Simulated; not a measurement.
## K2NbF7 — K-39 NMR of the central transition

Cell: a COD entry, ions relaxed with PBE at fixed cell.

Space group P2_1/c (No. 14); a = 5.8500, b = 12.6700, c = 8.5000 Å.

| site | Wyckoff | site symmetry | x | y | z |
| --- | --- | --- | --- | --- | --- |
| K1 | 4e | 1 | 0.2379 | 0.4409 | 0.1817 |
| K5 | 4e | 1 | 0.7634 | 0.2820 | 0.4458 |
| Nb | 4e | 1 | 0.2723 | 0.1274 | 0.2225 |
| F13 | 4e | 1 | 0.0447 | 0.2437 | 0.1993 |
| F17 | 4e | 1 | 0.4599 | 0.2574 | 0.2094 |
| F21 | 4e | 1 | 0.0429 | 0.1068 | 0.3917 |
| F25 | 4e | 1 | 0.4656 | 0.1093 | 0.4116 |
| F29 | 4e | 1 | 0.2166 | 0.9748 | 0.2190 |
| F33 | 4e | 1 | 0.1797 | 0.1175 | 0.0034 |
| F37 | 4e | 1 | 0.5606 | 0.0772 | 0.1281 |

One atom of each set is listed.

Computed with an electronic-structure code: DFT, r2SCAN, plane waves and PAW, scalar-relativistic, 500 eV cutoff, Γ-centred 4×2×3 k-points, Fermi–Dirac smearing 0.02 eV.

K-39 has I = 3/2 and Q = 60.30 mb (Pyykkö 2018); at 11.7 T its Larmor frequency is ν₀ = 23.3 MHz. Only the quadrupole interaction is simulated: positions count from each site's isotropic chemical shift, and J coupling is left out, as are shift anisotropy and dipolar coupling, which fast spinning averages.

Simulated pattern of one K site (fast magic-angle spinning, Gaussian broadening 0.3 kHz):

| offset (kHz) | height |
| --- | --- |
| -6.774 | 0 |
| -6.473 | 5 |
| -6.173 | 9 |
| -5.872 | 9 |
| -5.572 | 10 |
| -5.271 | 15 |
| -4.971 | 28 |
| -4.670 | 33 |
| -4.370 | 37 |
| -4.069 | 43 |
| -3.769 | 63 |
| -3.468 | 100 |
| -3.168 | 81 |
| -2.867 | 73 |
| -2.566 | 74 |
| -2.266 | 86 |
| -1.965 | 94 |
| -1.665 | 72 |
| -1.364 | 60 |
| -1.064 | 53 |
| -0.763 | 48 |
| -0.463 | 42 |
| -0.162 | 16 |
| 0.138 | 0 |

(1) Which |C_Q| and η does the pattern imply?

Answers

(1) The pattern spans 6.28 kHz before broadening and its centre of gravity is at -2.70 kHz, which fixes P_Q; the places of the horns and steps fix η. That gives P_Q = 1.59 MHz, |C_Q| = 1.52 MHz and η = 0.51, the values that the calculation gives site K1 (9 F at 2.64–2.86 Å). The other sites have |C_Q| = 1.39 MHz. The sign of C_Q can't be read from the pattern.

The largest force is 0.3 eV/Å, so the atoms aren't at the calculated equilibrium and relaxing them would move these values.

Hardware: 4 threads of Arm Neoverse V1 (aarch64; 8 cores open to the job, memory cap 8.0 GiB, no GPU), a shared host with a load of 0.5 a core. Wall time 2.1 min, CPU time 8.2 min, peak memory 4.8 GiB.
